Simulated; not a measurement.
All numbers below come from DFT PBE, scalar-relativistic, plane waves, PAW. Settings: cutoff 420 eV, Γ-centred meshes spaced at most about 0.3 Å⁻¹, and about 0.25 Å⁻¹ or finer for metals (2π included), Gaussian smearing. No spin polarisation.

Each guess is relaxed in cell and atoms at zero pressure, on a coarse mesh first where it starts far from rest and then on a converged one. The steps can't lower the symmetry of the start, but it can rise. Energies are static (0 K, no zero-point motion).

Two unrelaxed guesses for ZnGe2N2:

A.

Space group Cmmm (No. 65). a = 3.249 Å, b = 12.279 Å, c = 3.196 Å, α = 90.00°, β = 90.00°, γ = 90.00°
```
atom  site  symmetry       x       y       z
  Zn    2a       mmm  0.0000  0.0000  0.0000
  Ge    4i       m2m  0.0000  0.2200  0.0000
   N    4j       m2m  0.0000  0.3520  0.5000
```

B.

Space group P-6m2 (No. 187). a = 3.659 Å, b = 3.659 Å, c = 7.239 Å, α = 90.00°, β = 90.00°, γ = 120.00°
```tsv
atom	site	symmetry	x	y	z
Zn	1e	-6m2	0.6667	0.3333	0.0000
Ge	1f	-6m2	0.6667	0.3333	0.5000
Ge	1c	-6m2	0.3333	0.6667	0.0000
N	2g	3m.	0.0000	0.0000	0.7037
```

Question: Do they relax into the same structure? If not, which is lower?

Answer: No. B ends lower, by 25 meV/atom. A: Cmmm at 12.8 Å³/atom → Cmmm at 15.1 Å³/atom; B: P-6m2 at 16.8 Å³/atom → P-6m2 at 19.8 Å³/atom. The shortest distance is 2.05 Å (Ge–N) in the end of A and 1.12 Å (N–N) in the end of B. The end of B holds N–N pairs as short as in free N₂ molecules (shortest 1.12 Å); in the end of A the shortest N–N distance is 2.81 Å. End of A. Conventional cell: a = 2.811 Å, b = 18.706 Å, c = 2.864 Å. Around Zn lie 4 Zn at 2.81–2.86 Å; around Ge lie 4 N at 2.05 Å; N is surrounded by 4 Ge at 2.05 Å. End of B. Conventional cell: a = 4.867 Å, c = 4.830 Å. Zn has 2 Ge at 2.42 Å and 3 Ge at 2.81 Å; Ge on its first site is surrounded by 2 Zn at 2.42 Å and 6 N at 2.87 Å; N is surrounded by 1 N at 1.12 Å and 3 Ge at 2.87 Å; 1 more site not described.

Ends held by symmetry can be saddle points. Neither end is the lowest form computed: that has space group Cmc2_1 (No. 36) and lies 0.54 eV/atom below the better end. Even the lowest of the cells shown lies +0.74 eV/atom against the elements. For metals, differences of a few meV/atom aren't resolved. Weakly bound directions are ill-defined at this level, which has no dispersion term (Cmmm), and this can change margins and order among such cells. Some candidate types were left out of the draw beforehand, so a known form may be missing.
